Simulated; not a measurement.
Geometry optimisation: input, command and trajectory.

```yaml
crystal:
  lattice:
    - [3.5896664529, 0.0, 0.0]
    - [0.0, 3.5896664529, 0.0]
    - [0.0, 0.0, 24.3844996794]
  atoms:
    - { symbol: Hg, position: [0.5, 0.5, 0.3485820957] }
    - { symbol: Lu, position: [0.0, 0.0, 0.422187593] }
    - { symbol: Hg, position: [0.5, 0.5, 0.5013334686] }
    - { symbol: Lu, position: [0.0, 0.0, 0.5667269924] }
    - { symbol: O, position: [0.25, 0.25, 0.6569482407] }
basis:
  ecutwfc: 420
kpoints:
  mp_grid: { grid: [8, 8, 1] }
hamiltonian:
  xc: pbesol
scf:
  occupations: { method: gaussian, width: 0.1 }
output:
  forces: true
  eigenvalues: true
  write_density: true
  write_potential: true
  elf: true
  volumetric_format: npy
relax:
  adjacent_minimum: "off"
  f_tol: 0.02
  max_steps: 25
  constraints: [{ sites: [0, 1, 2, 3] }, { site: 4, fix: xy }]
efield:
  axis: 3
  dipole_correction: true
  ramp_width: 0.04
```

```bash
dft run input.yaml --threads 4 --pin off --max-ram 10240MiB --backend cpu --events-out ev --progress --plain --runs-dir out
```

All numbers below come from DFT PBEsol, scalar-relativistic, plane waves, PAW.

Of 9 frames 7 are shown, positions in Å and forces in eV/Å; the SCF threshold varies from step to step.

```xyz
5
Lattice="3.5897 0.0000 0.0000 0.0000 3.5897 0.0000 0.0000 0.0000 24.3845" Properties=species:S:1:pos:R:3:forces:R:3 pbc="T T T" step=1 free_energy_over_end_meV_per_atom=662.73
Hg    1.7948    1.7948    8.5000   -0.0030   -0.0030    0.3370
Lu    0.0000    0.0000   10.2948   -0.0280   -0.0280   -0.2450
Hg    1.7948    1.7948   12.2248   -0.0290   -0.0290   -0.5480
Lu    0.0000    0.0000   13.8194    0.7380    0.7380    4.4040
O     0.8974    0.8974   16.0194   -0.6780   -0.6780   -3.9480
5
Lattice="3.5897 0.0000 0.0000 0.0000 3.5897 0.0000 0.0000 0.0000 24.3845" Properties=species:S:1:pos:R:3:forces:R:3 pbc="T T T" step=2 free_energy_over_end_meV_per_atom=498.00
Hg    1.7948    1.7948    8.5000   -0.0030   -0.0030    0.3390
Lu    0.0000    0.0000   10.2948   -0.0300   -0.0300   -0.2050
Hg    1.7948    1.7948   12.2248   -0.0610   -0.0610   -0.6870
Lu    0.0000    0.0000   13.8194    0.8690    0.8690    5.0360
O     0.8974    0.8974   15.8244   -0.7750   -0.7750   -4.4830
5
Lattice="3.5897 0.0000 0.0000 0.0000 3.5897 0.0000 0.0000 0.0000 24.3845" Properties=species:S:1:pos:R:3:forces:R:3 pbc="T T T" step=4 free_energy_over_end_meV_per_atom=146.63
Hg    1.7948    1.7948    8.5000    0.0050    0.0050    0.3450
Lu    0.0000    0.0000   10.2948    0.0020    0.0020   -0.0930
Hg    1.7948    1.7948   12.2248   -0.0880   -0.0880   -1.0290
Lu    0.0000    0.0000   13.8194    0.5770    0.5770    4.7260
O     0.8974    0.8974   15.4344   -0.4960   -0.4960   -3.9500
5
Lattice="3.5897 0.0000 0.0000 0.0000 3.5897 0.0000 0.0000 0.0000 24.3845" Properties=species:S:1:pos:R:3:forces:R:3 pbc="T T T" step=5 free_energy_over_end_meV_per_atom=25.67
Hg    1.7948    1.7948    8.5000    0.0060    0.0060    0.3510
Lu    0.0000    0.0000   10.2948    0.0170    0.0170   -0.0550
Hg    1.7948    1.7948   12.2248   -0.0830   -0.0830   -1.1990
Lu    0.0000    0.0000   13.8194   -0.3530   -0.3530    2.9190
O     0.8974    0.8974   15.2394    0.4130    0.4130   -2.0150
5
Lattice="3.5897 0.0000 0.0000 0.0000 3.5897 0.0000 0.0000 0.0000 24.3845" Properties=species:S:1:pos:R:3:forces:R:3 pbc="T T T" step=6 free_energy_over_end_meV_per_atom=6.13
Hg    1.7948    1.7948    8.5000    0.0040    0.0040    0.3610
Lu    0.0000    0.0000   10.2948    0.0250    0.0250   -0.0320
Hg    1.7948    1.7948   12.2248   -0.0730   -0.0730   -1.3540
Lu    0.0000    0.0000   13.8194   -2.2590   -2.2590   -0.1170
O     0.8974    0.8974   15.0639    2.3020    2.3020    1.1430
5
Lattice="3.5897 0.0000 0.0000 0.0000 3.5897 0.0000 0.0000 0.0000 24.3845" Properties=species:S:1:pos:R:3:forces:R:3 pbc="T T T" step=8 free_energy_over_end_meV_per_atom=0.02
Hg    1.7948    1.7948    8.5000    0.0050    0.0050    0.3570
Lu    0.0000    0.0000   10.2948    0.0230    0.0230   -0.0370
Hg    1.7948    1.7948   12.2248   -0.0770   -0.0770   -1.3090
Lu    0.0000    0.0000   13.8194   -1.5560   -1.5560    0.9320
O     0.8974    0.8974   15.1158    1.6040    1.6040    0.0570
5
Lattice="3.5897 0.0000 0.0000 0.0000 3.5897 0.0000 0.0000 0.0000 24.3845" Properties=species:S:1:pos:R:3:forces:R:3 pbc="T T T" step=9 free_energy_over_end_meV_per_atom=0.00
Hg    1.7948    1.7948    8.5000    0.0050    0.0050    0.3570
Lu    0.0000    0.0000   10.2948    0.0230    0.0230   -0.0380
Hg    1.7948    1.7948   12.2248   -0.0770   -0.0770   -1.3060
Lu    0.0000    0.0000   13.8194   -1.5140   -1.5140    0.9960
O     0.8974    0.8974   15.1192    1.5630    1.5630   -0.0090
```

The run took 51 s on 4 threads of Intel(R) Xeon(R) 6975P-C (Granite Rapids), with other jobs on the host, peak memory 0.92 GiB.

Spin-orbit coupling is left out, which matters for the bands of heavy elements. The CsCl structure is a prototype's; whether LuHg takes it wasn't checked.
